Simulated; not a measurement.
SnS built on the rocksalt prototype: an output whose functional has been blanked. The cell was relaxed with r2SCAN and then strained (epitaxial +1.0 % in the xy plane, free normal strain -0.24 %), with the atoms relaxed again with r2SCAN; k points keep the names of the unstrained zone.

```
Sn S
1.0
     0.00000    2.93260    2.89647
     2.93260    0.00000    2.89647
     2.93260    2.93260    0.00000
Sn S
1 1
Direct
  0.00000 0.00000 0.00000
  0.50000 0.50000 0.50000
```

```
scf.n_extra_bands = 8 over 20 filled bands (N_el = 20.0): the run solves 28 bands
Crystal: 2 atoms, lattice volume = 49.820 Å³
Basis set: ecut = 500 eV, 1243 PW (Γ)
Symmetry: 16 space group operations + 16 with time reversal
Magnetic group: BNS 139.532 (UNI 1192)
k-points: 59 of 512
NSCF: frozen V_eff on 9 k-points
SCF converged after 7 iterations
Free energy (F): -6934.717749 eV
Fermi energy:    8.733564 eV
--- Per-component energies (eV) ---
  E_band       = -117.955900
  E_kinetic    = 290.132668
  E_local      = -1072.239760
  E_nonlocal   = -5.012960
  E_hartree    = 609.415522
  E_xc         = -467.523739
  E_vxc        = -199.547147
  E_paw        = -4753.388004
  E_vpaw       = -361.126549
  E_vtau       = 11.005324
  E_ewald      = -1536.737825
  E_core_change = 0.636348
--- Stress (GPa, compression-positive) ---
       -1.536768       0.000000       0.000000
        0.000000      -1.536768       0.000000
        0.000000       0.000000      -0.069610
  P = ⅓ Tr σ = -1.0477 GPa (-10.477 kbar)
--- Band table (eV; the first three rows and the last of 59) ---
  k-point 0: bands = […, 3.4429, 3.4429, 5.4079, 5.4079, 5.5716, 5.5716, 5.6249, 5.6249, 12.7568, 12.7568, 13.4659, 13.4659, 13.6934, 13.6934, …]
  k-point 1: bands = […, 2.6482, 2.6482, 5.4911, 5.4911, 5.6145, 5.6145, 6.2284, 6.2284, 11.9239, 11.9239, 12.4623, 12.4623, 12.6886, 12.6886, …]
  k-point 2: bands = […, 1.3607, 1.3607, 5.5786, 5.5786, 5.6669, 5.6669, 7.2141, 7.2141, 10.6219, 10.6219, 11.0824, 11.0824, 11.3551, 11.3551, …]
  k-point 58: bands = […, 2.2981, 2.2981, 2.3111, 2.3111, 4.0858, 4.0858, 4.2123, 4.2123, 11.6421, 11.6421, 13.6554, 13.6554, 14.1633, 14.1633, …]
```

Levels at the listed points, from bands.tsv (eV from the Fermi energy, bands near the gap, counted from 0):
```tsv
# k_distance	band_10	band_11	band_12	band_13	band_14	band_15	band_16	band_17	band_18	band_19	band_20	band_21	band_22	band_23	band_24	band_25	band_26	band_27
# fermi_ev = 8.733564
# [0, 0, 0] at k_distance = 0.000000
# [0.5, 0, 0.5] at k_distance = 1.071265
# [0.625, 0.25, 0.625] at k_distance = 1.452384
# [0.375, 0.375, 0.75] at k_distance = 2.109768
# [0.5, 0.5, 0.5] at k_distance = 2.771247
# [0.5, 0.25, 0.75] at k_distance = 3.533484
# [0.5, 0.475, 0.525] at k_distance = 4.219498
# [-0.051432, 0.000977, 0.472249] at k_distance = 5.284021
# [-0.058431, -0.034505, 0.473958] at k_distance = 5.348566
# levels_relative_to = fermi_ev
0.000	-14.996	-14.996	-5.291	-5.291	-3.326	-3.326	-3.162	-3.162	-3.109	-3.109	4.023	4.023	4.732	4.732	4.960	4.960	5.861	5.861
1.071	-13.593	-13.593	-6.406	-6.406	-6.365	-6.365	-4.655	-4.655	-4.465	-4.465	2.953	2.953	4.929	4.929	5.400	5.400	5.570	5.570
1.452	-13.593	-13.593	-7.689	-7.689	-5.979	-5.979	-4.082	-4.082	-3.032	-3.032	2.853	2.853	3.469	3.469	4.736	4.736	5.583	5.583
2.110	-13.563	-13.563	-7.660	-7.660	-6.021	-6.021	-4.114	-4.114	-3.116	-3.116	2.842	2.842	3.432	3.432	4.899	4.899	5.500	5.500
2.771	-13.914	-13.914	-8.884	-8.884	-2.989	-2.989	-2.941	-2.941	-0.241	-0.241	0.242	0.242	0.969	0.969	1.331	1.331	8.364	8.364
3.533	-13.537	-13.537	-7.511	-7.511	-5.686	-5.686	-5.605	-5.605	-1.620	-1.620	1.433	1.433	4.238	4.238	4.386	4.386	7.432	7.432
4.219	-13.906	-13.906	-8.864	-8.864	-3.094	-3.094	-2.998	-2.998	-0.176	-0.176	-0.018	-0.018	1.126	1.126	1.584	1.584	8.269	8.269
5.284	-13.904	-13.904	-8.853	-8.853	-3.167	-3.167	-2.993	-2.993	-0.201	-0.201	-0.019	-0.019	1.173	1.173	1.656	1.656	8.238	8.238
5.349	-13.903	-13.903	-8.855	-8.855	-3.138	-3.138	-3.013	-3.013	-0.213	-0.213	-0.029	-0.029	1.154	1.154	1.683	1.683	8.234	8.234
```
In order the rows are Γ, X, U, K, L, W, (1/2, 0.475, 0.525), (-0.051, 0.001, 0.472), (-0.058, -0.035, 0.474).

Question: Which functional gave these numbers?
A. r2SCAN+SOC
B. PBE+SOC
C. HSE06+SOC
D. PBE

Answer: A. r2SCAN+SOC. The term E_vtau belongs to a meta-GGA, which reads the kinetic-energy density. There is no exchange loop, so no exact exchange. Each band holds one electron and the count is doubled, so the run is non-collinear with spin-orbit coupling. r2SCAN+SOC shows no clear gap: PBE's bands cross or nearly cross beside k = (1/2, 0.475, 0.525), and the 0.16 eV read at that one point says little, since a crossing moves with the functional. Within one family of functionals the choice rests on the size of the gap and stress, not on a line of the log.

It took 21 s on 1 × NVIDIA H100 80GB HBM3 with 2 threads of AMD EPYC 7R13 Processor (Zen 3), on a shared host, load about 3.4 per core; peak host memory 1.3 GiB.

Non-magnetic throughout. Whether this structure exists isn't addressed.

Small gaps with spin-orbit coupling can be splittings of inverted bands, not the fundamental gap; semilocal functionals often invert bands that the real crystal keeps in order.
